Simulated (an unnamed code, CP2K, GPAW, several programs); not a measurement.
# MgZnO2 from cheap methods to r2SCAN, part 2 of 2

How much accuracy does each second buy? MgZnO2 is computed with 7 methods, from the cheapest up to r2SCAN.

Several programs; a static lattice, no spin polarisation. The steps go on from the part before.

## 5. coarse PBE (low cutoff and mesh, the unnamed code)

File input.yaml:

```yaml
crystal:
  lattice:
    - [1.5003450401, 0.8662246128, 4.8749655325]
    - [-1.5003450401, 0.8662246128, 4.8749655325]
    - [0.0, -1.7324492255, 4.8749655326]
  atoms:
    - { symbol: Mg, position: [1.0, 0.0, 0.0] }
    - { symbol: Zn, position: [0.5, 0.5, 0.5] }
    - { symbol: O, position: [0.2522541059, 0.2522541059, 0.2522541059] }
    - { symbol: O, position: [0.7477458941, 0.7477458941, 0.7477458941] }
kpoints:
  mp_grid: { grid: [4, 4, 4] }
  band_path:
    path:
      - [0.0, 0.0, 0.0]
      - [0.5, 0.5, 0.5]
      - [0.8122845653, 0.1877154347, 0.5]
      - [0.5, -0.1877154347, 0.1877154347]
      - [0.5, 0.0, 0.0]
      - [0.3438577173, -0.3438577173, 0.0]
      - [0.6561422827, 0.0, 0.3438577173]
      - [0.5, 0.0, 0.5]
    npoints: 1
hamiltonian:
  xc: pbe
scf:
  occupations: { method: fermi_dirac, width: 0.02 }
  n_extra_bands: 5
output:
  forces: true
  stress: true
  eigenvalues: true
basis:
  ecutwfc: 260
```

The run is started by

```
$ dft run input.yaml --threads 2 --pin off --max-ram 2764MiB --backend cpu --events-out ev --progress --plain --runs-dir out
```

The log of the run:

```text
Warning: basis.ecutwfc = 260 eV is below the records' recommended 420 eV, and the density's cutoff is lower with it unless basis.ecutrho_ratio is high enough to keep the records' density cutoff: compare with a run at a higher cutoff
Warning: RAYON_NUM_THREADS=2 ignored (pool sized by the plan → 2); use --threads N
basis.fft_grid_basis auto: the FFT boxes are laid along the combinations [[1, 0, -1], [0, 1, -1], [0, 0, 1]] of the cell's own vectors, 3.001, 3.001 and 5.174 Å long. The dense box has 16×16×30 points. Along the cell's own vectors, as sized, it would have 30×30×30, 3.52 times as many. Of the 12 symmetry operations that the crystal satisfies within crystal.symmetry.tolerance (time reversal apart; of a slab, those that keep its plane) the dense box along the cell's own vectors carries 12, and the one as laid loses 8 of those. basis.fft_grid_basis: typed keeps the cell's own vectors: state it where this run's energies or levels are differenced outside the engine with another run's, or held beside a run that keeps those vectors.
scf.n_extra_bands = 5 over 17 filled bands (N_el = 34.0): the run solves 22 bands
Engine: dft, aarch64-unknown-linux-gnu
Pseudopotentials: kind: paw
Pseudopotential: Mg, paw, valence charge 10, recommended cutoff 420 eV (normal), Mg.paw
Pseudopotential: Zn, paw, valence charge 12, recommended cutoff 420 eV (normal), Zn.paw
Pseudopotential: O, paw, valence charge 6, recommended cutoff 420 eV (normal), O.paw
Functional definition: PBE
  parameter kappa = 0.804
  parameter beta = 0.06672455060314922
  exchange = pbe_x(kappa = kappa, mu = beta*pi^2/3)
  correlation = pbe_c(beta = beta)
Crystal: 4 atoms, lattice volume = 38.014 Å³
Basis set: ecut = 260 eV, 349 PW (Γ), FFT grids on a1−a3, a2−a3, a3, exchange–correlation on 32×32×60 points (8 copies of the dense FFT grid, shifted against one another)
Bands: 22, of which v1, the nominal top of the filled ones, is band 17 counted from 1 (16 counted from 0)
Symmetry: 12 space group operations
Space group: R-3m (ITA 166), of the structure as read, at distance tolerance 3.4e-5 Å
k-points: 13 of 64
Non-local potential: Mg, projectors of the file, l = 0: 3, l = 1: 2, l = 2: 1
Non-local potential: Zn, projectors of the file, l = 0: 2, l = 1: 2, l = 2: 3, l = 3: 1
Non-local potential: O, projectors of the file, l = 0: 2, l = 1: 2, l = 2: 1
PAW form: soft (Blöchl's): semilocal exchange-correlation on the pseudo side does not see the compensation charge
PAW one-centre angular grid: Mg, 110 points (default); XC on 64 Gauss nodes
PAW one-centre angular grid: Zn, 590 points (default); XC on 64 Gauss nodes
PAW one-centre angular grid: O, 110 points (default); XC on 64 Gauss nodes
Initial density: superposition of atomic densities (neutral atoms: chi_scale 0, normalization atom), corrected by the library's trained network
Initial wavefunctions: pseudopotential atomic-orbital guess
Functional: x = pbe(κ = 0.804, μ = 0.2195149727645171), c = pbe(β = 0.06672455060314922)
SCF iter   1: F=—  HF=-6377.206225 eV  |F-HF|=—  |Δ(HF+E_count)|=         —  Δρ=4.51e-2  dr2=2.35e-1  ethr=1.77e-3  ⟨swp⟩=6.2  Hψ=1198  notcnv=0
preconditioner: auto → none  [insulator: Δε(μ)=2.386 eV  Ē_g=15.164 eV  σ=0.020 eV  W_gap=1.00  n_scr=16 (ndim 8)  ℏωp=30.7 eV  f_vac=0.000  D(μ)=0.00/eV (n_scr^D=0)  ε∞_Penn≈5.1]
SCF iter   2: F=—  HF=-6377.095629 eV  |F-HF|=—  |Δ(HF+E_count)|=   1.11e-1  Δρ=2.05e-2  dr2=5.79e-2  ethr=6.90e-4  ⟨swp⟩=2.0  Hψ=585  notcnv=0  defer=13
SCF iter   3: F=—  HF=-6377.093984 eV  |F-HF|=—  |Δ(HF+E_count)|=   1.65e-3  Δρ=5.38e-3  dr2=2.56e-3  ethr=1.70e-4  ⟨swp⟩=2.0  Hψ=465  notcnv=0  defer=13
SCF iter   4: F=—  HF=-6377.094095 eV  |F-HF|=—  |Δ(HF+E_count)|=   1.12e-4  Δρ=1.67e-3  dr2=4.41e-4  ethr=7.54e-6  ⟨swp⟩=2.0  Hψ=586  notcnv=0  defer=13
SCF iter   5: F=—  HF=-6377.094197 eV  |F-HF|=—  |Δ(HF+E_count)|=   1.02e-4  Δρ=1.41e-4  dr2=5.00e-6  ethr=1.30e-6  ⟨swp⟩=2.2  Hψ=400  notcnv=0  defer=13
SCF iter   6: F=—  HF=-6377.094201 eV  |F-HF|=—  |Δ(HF+E_count)|=   4.21e-6  Δρ=4.06e-5  dr2=3.52e-7  ethr=1.47e-8  ⟨swp⟩=2.0  Hψ=416  notcnv=0  defer=13
SCF iter   7: F=-6377.094201 eV  HF=-6377.094201 eV  |F-HF|=3.65e-9  |Δ(HF+E_count)|=   3.69e-7  Δρ=5.27e-6  dr2=5.34e-9  ethr=2.94e-10  ⟨swp⟩=7.8  Hψ=1200  notcnv=0
SCF 1 converged in 7 iterations: F = -6377.094201 eV  dr2 = 5.34e-9
NSCF: frozen V_eff on 8 k-points
SCF converged after 7 iterations
Free energy (F): -6377.094201 eV
Harris-Foulkes:  -6377.094201 eV  (|F-HF|=3.65e-9)
Internal energy: -6377.094201 eV  (E = F + TS)
E sigma→0 (E₀):  -6377.094201 eV
Fermi energy:    10.491740 eV
--- Per-component energies (eV) ---
  E_band       = -216.944247
  E_kinetic    = 577.398099
  E_local      = -3309.907313  (includes V_loc(G=0)·N_el)
  E_nonlocal   = 810.553337
  E_hartree    = 1257.097953
  E_xc         = -319.242328
  E_vxc        = -285.104358  (∫ρ·V_xc dr)
  E_paw        = -2448.498532  (= ΣΔE_a)
  E_vpaw       = -524.077563  (= ΣTr[D̂ρ^β])
  E_aug_tail   = -0.004179  (compensation charges beyond the density's cutoff)
  E_ewald      = -2944.491240
  E_smearing   = -0.000000  (= −TS)
  E_closure    = 0.000000  (closes the sum)
  Σ components = -6377.094201   (vs F -6377.094201, Δ=0.00e0)
--- Forces (eV/Å), atoms counted from 1 ---
  atom   1  Mg    -0.00000000    -0.00000000     0.00000000
  atom   2  Zn    -0.00000000     0.00000000    -0.00000000
  atom   3  O     -0.00000000    -0.00000000    -0.05583829
  atom   4  O      0.00000000     0.00000000     0.05583829
  max |Σ_I F_I| component: 6.94e-18 eV/Å
--- Stress (GPa, compression-positive) ---
        1.018071       0.000000       0.000000
        0.000000       1.018071      -0.000000
        0.000000      -0.000000       0.243100
  P = ⅓ Tr σ = 0.7597 GPa (7.597 kbar)
--- Band table (eV; the first three rows and the last of 13) ---
  k-point 0: bands = ["-63.7574", "-30.5247", "-30.4811", "-30.4811", "-8.9617", "-7.6262", "2.7884", "3.8883", "3.8883", "4.4496", "4.4496", "5.2036", "8.5881", "8.5881", "8.5884", "8.8318", "8.8318", "11.7790", "15.7836", "20.6165", "23.5983", "23.5983"]
  k-point 1: bands = ["-63.7547", "-30.5193", "-30.5125", "-30.4862", "-8.4084", "-7.5038", "3.4196", "3.9176", "4.0049", "4.1301", "4.4385", "5.2040", "6.4995", "6.7424", "8.1017", "8.6187", "8.6390", "14.4535", "18.0500", "19.6593", "20.7812", "22.0469"]
  k-point 2: bands = ["-63.7523", "-30.5481", "-30.5163", "-30.4928", "-7.6059", "-7.5354", "3.1852", "3.7015", "3.9368", "4.5315", "4.5995", "4.6847", "5.7581", "6.4757", "7.5073", "7.8068", "8.5150", "16.4290", "17.4070", "19.9756", "20.0569", "20.9910"]
  k-point 12: bands = ["-63.7572", "-30.5263", "-30.4786", "-30.4786", "-8.3571", "-8.3490", "3.5807", "3.9045", "3.9045", "4.4582", "4.4582", "5.9642", "5.9949", "8.2335", "8.2335", "9.1905", "9.1905", "14.1260", "15.0545", "21.4025", "21.8036", "24.0068"]
```

It took 0.64 s on 2 threads of Arm Neoverse V1, shared host; peak memory 0.26 GiB.

Gap 2.59 eV; pressure 0.8 GPa.

Further single points at scaled volumes (the reference cell, shape and fractional coordinates held; logs not shown):

| volume (Å³/atom) | energy (meV/atom, from the lowest) |
| --- | --- |
| 8.74 | 42.4 |
| 9.12 | 17.4 |
| 9.50 | 0.0 |
| 9.88 | 13.9 |
| 10.26 | 19.1 |
| 10.64 | 23.6 |

No fit is made from these points.

## 6. GLLB-SC (model potential, GPAW 26.7.0)

GLLB-SC adds a derivative discontinuity to the Kohn-Sham gap; it has no energy to relax with.

File run.py:

```python
import json
from ase import Atoms
from gpaw import GPAW, PW, FermiDirac

atoms = Atoms(['Mg', 'Zn', 'O', 'O'],
              cell=[[1.50034504, 0.86622461, 4.87496553], [-1.50034504, 0.86622461, 4.87496553], [0.0, -1.73244923, 4.87496553]],
              scaled_positions=[[1.0, 0.0, 0.0], [0.5, 0.5, 0.5], [0.252254106, 0.252254106, 0.252254106], [0.747745894, 0.747745894, 0.747745894]],
              pbc=True)
calc = GPAW(mode=PW(400), xc='GLLBSC', kpts={'size': (6, 6, 6), 'gamma': True},
            occupations=FermiDirac(0.02), maxiter=100, legacy_gpaw=True, txt='gpaw.txt')
atoms.calc = calc
res = {'energy': atoms.get_potential_energy(force_consistent=True)}
res['electrons'] = calc.get_number_of_electrons()
res['k'] = calc.get_ibz_k_points().tolist()
res['levels'] = [calc.get_eigenvalues(kpt=i).tolist() for i in range(len(res['k']))]
points = [[0.0, 0.0, 0.0], [0.5, 0.5, 0.5], [0.812285, 0.187715, 0.5], [0.5, -0.187715, 0.187715], [0.5, 0.0, 0.0], [0.343858, -0.343858, 0.0], [0.656142, 0.0, 0.343858], [0.5, 0.0, 0.5]]
bands = calc.fixed_density(kpts=points, symmetry='off', nbands=round(res['electrons']) // 2 + 6, convergence={'bands': -2}, txt='bands.txt')
res['points'] = [bands.get_eigenvalues(kpt=i).tolist() for i in range(len(points))]
homo, lumo = bands.get_homo_lumo()
potential = calc.hamiltonian.xc.response.calculate_discontinuity_potential(homo, lumo)
res['discontinuity'] = bands.hamiltonian.xc.response.calculate_discontinuity(potential)
json.dump(res, open('results.json', 'w'))
print('free energy (eV):', round(res['energy'], 5))
```

The run is started by

```
$ python run.py
```

The log of the run (excerpt; [...] marks lines left out):

```text
[...]
  mode: {ecut: 400.0,
[...]
    cutoffs:
[...]
  Cutoff energy: 400.000 eV
[...]
  Total Charge: 0.000000
[...]
Number of atoms: 4
[...]
Number of bands in calculation: 25
Number of valence electrons: 34
[...]
iter:   1   -24.321157
[...]
iter:  16   -17.611881c  -8.21c -5.20c
Converged after 16 iterations.
Dipole moment: (-0.000000, -0.000000, -0.000000) |e|*Ang
Energy contributions relative to reference atoms: (reference = -58326.652729)
Kinetic:        +50.382116
Potential:      -37.085573
External:        +0.000000
XC:             -30.776400
Entropy (-ST):   -0.000000
Local:           -0.132023
SIC:             +0.000000
--------------------------
Free energy:    -17.611881
Extrapolated:   -17.611881
GLLBSC response reference energy: 2.70022 eV (from HOMO)
[...]
 Kpt  Band  Eigenvalues  Occupancy
  0    15      2.43783    2.00000
  0    16      2.43786    2.00000
  0    17      6.03453    0.00000
  0    18     10.35401    0.00000
  1    15      2.31578    2.00000
  1    16      2.36881    2.00000
  1    17      7.46340    0.00000
  1    18     11.56238    0.00000
Fermi level: 5.66998
Gap: 3.334 eV
Transition (v -> c):
  (s=0, k=67, n=16, [0.50, 0.50, 0.50]) -> (s=0, k=0, n=17, [0.00, 0.00, 0.00])
Direct/indirect transitions are different
Direct gap: 3.597 eV
Transition at: (s=0, k=0, n=16, [0.00, 0.00, 0.00])
free energy (eV): -17.61188
```

Kohn-Sham gap 3.33 eV; with the derivative discontinuity of 1.39 eV the gap is 4.72 eV.

## 7. PBE (plane waves, the unnamed code)

input.yaml, as its differences from that of step 5:

```diff
@@ -11,3 +11,3 @@
 kpoints:
-  mp_grid: { grid: [4, 4, 4] }
+  mp_grid: { grid: [10, 10, 10] }
   band_path:
@@ -26,3 +26,3 @@
 scf:
-  occupations: { method: fermi_dirac, width: 0.02 }
+  occupations: { method: fixed }
   n_extra_bands: 5
@@ -32,3 +32 @@
   eigenvalues: true
-basis:
-  ecutwfc: 260
```

The run is started by

```
$ dft run input.yaml --threads 2 --pin off --max-ram 2764MiB --backend cpu --events-out ev --progress --plain --runs-dir out
```

The log of the run (excerpt; [...] marks lines left out):

```text
Warning: RAYON_NUM_THREADS=2 ignored (pool sized by the plan → 2); use --threads N
[...]
scf.n_extra_bands = 5 over 17 filled bands (N_el = 34.0): the run solves 22 bands
[...]
[... 4 set-up lines as earlier in the session ...]
[...]
  atom   1  Mg    -0.00000000     0.00000000     0.00000000
  atom   2  Zn    -0.00000000     0.00000000     0.00000000
  atom   3  O     -0.00000000     0.00000000     0.12071691
  atom   4  O      0.00000000    -0.00000000    -0.12071691
[...]
--- Stress (GPa, compression-positive) ---
        6.912649       0.000000       0.000000
        0.000000       6.912649      -0.000000
        0.000000      -0.000000       6.496211
  P = ⅓ Tr σ = 6.7738 GPa (67.738 kbar)
--- Band table (eV; the first three rows and the last of 116) ---
[... band rows left out ...]
[...]
```

Wall time 3.3 s (2 threads of Arm Neoverse V1, shared host); peak memory 0.36 GiB.

Gap 2.68 eV; pressure 6.8 GPa.

An earlier relaxation at this level, not shown, gives 9.88 Å³ an atom.

Further single points at scaled volumes (its own cell, shape and fractional coordinates held; logs not shown):

| volume (Å³/atom) | energy (meV/atom, from the lowest) |
| --- | --- |
| 9.29 | 19.6 |
| 9.59 | 4.7 |
| 9.88 | 0.0 |
| 10.18 | 4.1 |
| 10.48 | 15.6 |

A third-order Birch-Murnaghan fit gives V₀ = 9.88 Å³ an atom and B₀ = 157 GPa, with shape and fractional coordinates held.

## 8. r2SCAN (plane waves, the unnamed code)

input.yaml, as its differences from that of step 7:

```diff
@@ -24,3 +24,3 @@
 hamiltonian:
-  xc: pbe
+  xc: r2scan
 scf:
```

The run is started by

```
$ dft run input.yaml --threads 2 --pin off --max-ram 2764MiB --backend cpu --events-out ev --progress --plain --runs-dir out
```

The log of the run:

```text
Warning: RAYON_NUM_THREADS=2 ignored (pool sized by the plan → 2); use --threads N
basis.fft_grid_basis auto: the FFT boxes are laid along the combinations [[1, 0, -1], [0, 1, -1], [0, 0, 1]] of the cell's own vectors, 3.001, 3.001 and 5.174 Å long. The dense box has 24×24×40 points. Along the cell's own vectors, as sized, it would have 40×40×40, 2.78 times as many. Of the 12 symmetry operations that the crystal satisfies within crystal.symmetry.tolerance (time reversal apart; of a slab, those that keep its plane) the dense box along the cell's own vectors carries 12, and the one as laid loses 8 of those. basis.fft_grid_basis: typed keeps the cell's own vectors: state it where this run's energies or levels are differenced outside the engine with another run's, or held beside a run that keeps those vectors.
scf.n_extra_bands = 5 over 17 filled bands (N_el = 34.0): the run solves 22 bands
[... 2 set-up lines as earlier in the session ...]
Pseudopotential: Mg, paw, valence charge 10, recommended cutoff 500 eV (meta_gga), Mg.paw
Pseudopotential: Zn, paw, valence charge 12, recommended cutoff 500 eV (meta_gga), Zn.paw
Pseudopotential: O, paw, valence charge 6, recommended cutoff 500 eV (meta_gga), O.paw
Functional definition: r2SCAN
  parameter k0 = 0.174
  parameter k1 = 0.065
  parameter a1 = 4.9479
  exchange = r2scan_x(k0 = k0, k1 = k1, a1 = a1)
  correlation = r2scan_c
Crystal: 4 atoms, lattice volume = 38.014 Å³
Basis set: ecut = 500 eV, 1007 PW (Γ), FFT grids on a1−a3, a2−a3, a3, exchange–correlation on 96×96×160 points (64 copies of the dense FFT grid, shifted against one another)
Bands: 22, of which v1, the nominal top of the filled ones, is band 17 counted from 1 (16 counted from 0)
[... 2 set-up lines as earlier in the session ...]
k-points: 116 of 1000
[... 4 set-up lines as earlier in the session ...]
PAW frozen core: Mg, regenerated for the run's functional (the file was generated under x = pbe(κ = 0.804, μ = 0.2195149727645171), c = pbe(β = 0.06672455060314922))
PAW frozen core: Zn, regenerated for the run's functional (the file was generated under x = pbe(κ = 0.804, μ = 0.2195149727645171), c = pbe(β = 0.06672455060314922))
PAW frozen core: O, regenerated for the run's functional (the file was generated under x = pbe(κ = 0.804, μ = 0.2195149727645171), c = pbe(β = 0.06672455060314922))
PAW one-centre angular grid: Mg, 302 points (default); XC on 224 Gauss nodes
PAW one-centre angular grid: Zn, 590 points (default); XC on 261 of its mesh's 2673 points in the sphere
PAW one-centre angular grid: O, 302 points (default); XC on 160 Gauss nodes
[... 2 set-up lines as earlier in the session ...]
Functional: x = r2scan, c = r2scan; τ floored in thin density (d = 2e-4 eV/Å³)
SCF iter   1: F=—  HF=-6392.969147 eV  |F-HF|=—  |Δ(HF+E_count)|=         —  Δρ=1.72e-2  dr2=5.50e-2  dr2_τ=1.18e-1  ethr=1.77e-3  ⟨swp⟩=5.0  Hψ=11005  notcnv=0  defer=345
preconditioner: auto → none  [insulator: Δε(μ)=3.393 eV  Ē_g=16.393 eV  n_scr=16 (ndim 8)  ℏωp=30.7 eV  f_vac=0.000  ε∞_Penn≈4.5]
SCF iter   2: F=—  HF=-6393.061684 eV  |F-HF|=—  |Δ(HF+E_count)|=   9.25e-2  Δρ=4.47e-3  dr2=4.95e-3  dr2_τ=5.46e-4  ethr=1.62e-4  ⟨swp⟩=2.1  Hψ=5234  notcnv=0  defer=344
SCF iter   3: F=—  HF=-6393.060251 eV  |F-HF|=—  |Δ(HF+E_count)|=   1.43e-3  Δρ=3.95e-3  dr2=2.28e-3  dr2_τ=1.78e-4  ethr=1.45e-5  ⟨swp⟩=2.0  Hψ=3952  notcnv=0  defer=348
SCF iter   4: F=—  HF=-6393.060115 eV  |F-HF|=—  |Δ(HF+E_count)|=   1.36e-4  Δρ=1.58e-3  dr2=7.23e-4  dr2_τ=5.28e-5  ethr=6.69e-6  ⟨swp⟩=2.3  Hψ=4101  notcnv=0  defer=348
SCF iter   5: F=—  HF=-6393.059977 eV  |F-HF|=—  |Δ(HF+E_count)|=   1.38e-4  Δρ=2.73e-4  dr2=1.14e-5  dr2_τ=2.37e-6  ethr=2.13e-6  ⟨swp⟩=2.2  Hψ=3870  notcnv=0  defer=347
SCF iter   6: F=—  HF=-6393.059978 eV  |F-HF|=—  |Δ(HF+E_count)|=   5.40e-7  Δρ=6.82e-5  dr2=9.91e-7  dr2_τ=5.16e-8  ethr=3.36e-8  ⟨swp⟩=2.6  Hψ=4546  notcnv=0  defer=117
SCF iter   7: F=-6393.059978 eV  HF=-6393.059978 eV  |F-HF|=6.47e-9  |Δ(HF+E_count)|=   4.81e-8  Δρ=1.75e-5  dr2=5.86e-8  dr2_τ=4.87e-9  ethr=2.94e-10  ⟨swp⟩=8.8  Hψ=13763  notcnv=0
SCF 1 converged in 7 iterations: F = -6393.059978 eV  dr2 = 5.86e-8
NSCF: frozen V_eff on 8 k-points
SCF converged after 7 iterations
Free energy (F): -6393.059978 eV
Harris-Foulkes:  -6393.059978 eV  (|F-HF|=6.47e-9)
Internal energy: -6393.059978 eV  (E = F + TS)
E sigma→0 (E₀):  -6393.059978 eV
Fermi energy:    8.840379 eV
--- Per-component energies (eV) ---
  E_band       = -238.406286
  E_kinetic    = 564.168655
  E_local      = -3319.450598  (includes V_loc(G=0)·N_el)
  E_nonlocal   = 816.183429
  E_hartree    = 1263.794115
  E_xc         = -299.824980
  E_vxc        = -306.958871  (∫ρ·V_xc dr)
  E_paw        = -2473.168693  (= ΣΔE_a)
  E_vpaw       = -538.972457  (= ΣTr[D̂ρ^β])
  E_aug_tail   = 0.002043  (compensation charges beyond the density's cutoff)
  E_vtau       = 19.038316  (kinetic-family band-sum trace: ∫τ·v_τ [+ j·A + Jᵃ·Aᵃ] dr)
  E_ewald      = -2944.491240
  E_core_change = -0.272709  (= ΣΔE_core)
  E_smearing   = -0.000000  (= −TS)
  E_closure    = 0.000000  (closes the sum)
  Σ components = -6393.059978   (vs F -6393.059978, Δ=0.00e0)
--- Forces (eV/Å), atoms counted from 1 ---
  atom   1  Mg    -0.00000000    -0.00000000    -0.00000000
  atom   2  Zn    -0.00000000     0.00000000     0.00000000
  atom   3  O     -0.00000000    -0.00000000    -0.00003252
  atom   4  O      0.00000000     0.00000000     0.00003252
  max |Σ_I F_I| component: 4.63e-18 eV/Å
--- Stress (GPa, compression-positive) ---
        0.011799       0.000000       0.000000
        0.000000       0.011799       0.000000
        0.000000       0.000000       0.015229
  P = ⅓ Tr σ = 0.0129 GPa (0.129 kbar)
--- Band table (eV; the first three rows and the last of 116) ---
  k-point 0: bands = ["-66.6353", "-31.7652", "-31.7227", "-31.7227", "-10.0961", "-8.7702", "2.5350", "3.8782", "3.8782", "4.5933", "4.5933", "5.1964", "8.0879", "8.0879", "8.1087", "8.5034", "8.5034", "12.2226", "16.2555", "21.3128", "24.1847", "24.1847"]
  k-point 1: bands = ["-66.6348", "-31.7640", "-31.7284", "-31.7239", "-9.9970", "-8.7460", "2.6869", "3.8508", "3.9110", "4.5463", "4.5703", "5.1857", "7.4747", "7.7840", "8.0202", "8.4495", "8.4784", "12.8787", "16.7768", "21.1751", "23.1535", "24.3364"]
  k-point 2: bands = ["-66.6336", "-31.7609", "-31.7432", "-31.7272", "-9.7241", "-8.6831", "3.0701", "3.8251", "3.9735", "4.3327", "4.5456", "5.1390", "6.5618", "6.9096", "7.8008", "8.3485", "8.3825", "14.1831", "17.9640", "20.6858", "21.7137", "23.1859"]
  k-point 115: bands = ["-66.6353", "-31.7654", "-31.7227", "-31.7227", "-9.5001", "-9.4761", "3.5480", "3.9154", "3.9154", "4.5979", "4.5979", "5.5585", "5.8322", "7.7062", "7.7062", "8.8404", "8.8404", "14.4884", "15.5698", "21.9852", "22.3348", "24.5657"]
```

It took 7.7 s on 2 threads of Arm Neoverse V1, shared host; peak memory 0.48 GiB.

Gap 3.38 eV; pressure 0.0 GPa.

An earlier relaxation at this level, not shown, gives 9.50 Å³ an atom.

Further single points at scaled volumes (its own cell, shape and fractional coordinates held; logs not shown):

| volume (Å³/atom) | energy (meV/atom, from the lowest) |
| --- | --- |
| 8.93 | 21.4 |
| 9.22 | 5.1 |
| 9.50 | 0.0 |
| 9.79 | 4.5 |
| 10.07 | 17.3 |

A third-order Birch-Murnaghan fit gives V₀ = 9.50 Å³ an atom and B₀ = 179 GPa, with shape and fractional coordinates held.

## 9. Cost against accuracy

Gap and time are those of the single point on the reference cell; the volume comes from each method's relaxation, or else from its energy curve; the modulus is at fixed shape. Times are rough (shared host). GLLB-SC's gap includes its derivative discontinuity.

| method | kind | gap (eV) | volume (Å³/atom) | B₀ (GPa) | atoms computed | CPU time |
| --- | --- | --- | --- | --- | --- | --- |
| PBE/DZVP | small basis | 2.61 | – | – | 4 | – |
| PBE/single-zeta | small basis | 1.23 | – | – | 4 | – |
| PBE/SZV | small basis | 1.59 | – | – | 4 | – |
| coarse PBE | low cutoff and mesh | 2.59 | – | – | 4 | 1.1 s |
| GLLB-SC | model potential | 4.72 | – | – | 4 | – |
| PBE | plane waves | 2.68 | 9.88 | 157 | 4 | 6.4 s |
| r2SCAN | plane waves | 3.38 | 9.50 | 179 | 4 | 15 s |

## 10. Summary of results

The summary covers parts 1 to 2.

| quantity | value |
| --- | --- |
| r2SCAN | gap 3.38 eV, 9.50 Å³/atom, B₀ 179 GPa |
| gap: nearest and farthest of the other methods | PBE/DZVP (-0.78 eV), PBE/single-zeta (-2.15 eV) |

In words: For the gap, of the 5 methods compared (full PBE left aside), PBE/DZVP comes nearest to r2SCAN and PBE/single-zeta is farthest. A minimal basis or a coarse cutoff and mesh shifts results by its own error, so closeness to r2SCAN can be chance. GLLB-SC is compared with its derivative discontinuity added. No volume is given for PBE/DZVP, PBE/single-zeta, PBE/SZV, coarse PBE, which can hide a larger miss. r2SCAN is a yardstick, not the truth: it usually gives gaps below the measured ones.
